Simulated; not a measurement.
A crystal relaxed with r2SCAN in a PAW code has space group P-43m (No. 215) and a = 4.905 Å.

```csv
atom,site,x,y,z
As,3d,0.5000,0.0000,0.0000
Xx,4e,0.2405,0.7595,0.7595
Sb,1b,0.5000,0.5000,0.5000
```

r2SCAN gives an indirect gap of 1.16 eV, from Γ to Γ–X (0.40 of the way from Γ); the least direct gap is 1.31 eV at Γ. With HSE06 the valence top lies at Γ and the conduction bottom at Γ–X (0.40 of the way from Γ), 1.60 eV higher; the smallest vertical gap, at Γ, is 1.75 eV. With PBE the valence top lies at Γ and the conduction bottom at Γ–X (0.40 of the way from Γ), 1.01 eV higher; the smallest vertical gap, at Γ, is 1.16 eV. Meshes: r2SCAN 6×6×6, HSE06 4×4×4, PBE 6×6×6. r2SCAN's ε∞ is 9.9 in all directions.

Task: Which element is Xx?
A. Al
B. Tl
C. In
D. B

Result: D. Xx is B: B4SbAs3, ordered on the zincblende lattice (P-43m) with 8 atoms a cell. Around As lie 4 B at 2.10 Å; around B lie 3 As at 2.10 Å and 1 Sb at 2.20 Å; around Sb lie 4 B at 2.20 Å.

All values are calculated for a non-magnetic cell, which may be hypothetical.

Spin-orbit coupling is left out, which matters wherever the heavy atoms make up the band edges.

Where an edge lies off the special points, it is a point of the mesh or the k point where a search put PBE's edge or least direct gap, reused for the other functionals, whose own edges may lie a little apart; PBE's own value is read along its path and can be a few hundredths of an eV high.

The meshes of the hybrids are coarse, so their gaps aren't converged to the digits shown.

Time and hardware: 7 timed runs behind this (inputs of 8 atoms) needed 2.1 to 36 s of wall time each (median 7.4 s), on 4 threads of AMD EPYC 9R45 (Zen 5). Of these: PBE band structure, 2.1 s; r2SCAN single point, 2.4 s; PBE relaxation, 3.8 s; r2SCAN relaxation, 7.4 s; HSE06 single point, 35 s. Each time covers all that its run computed. The hosts were shared, and the program was a development build.
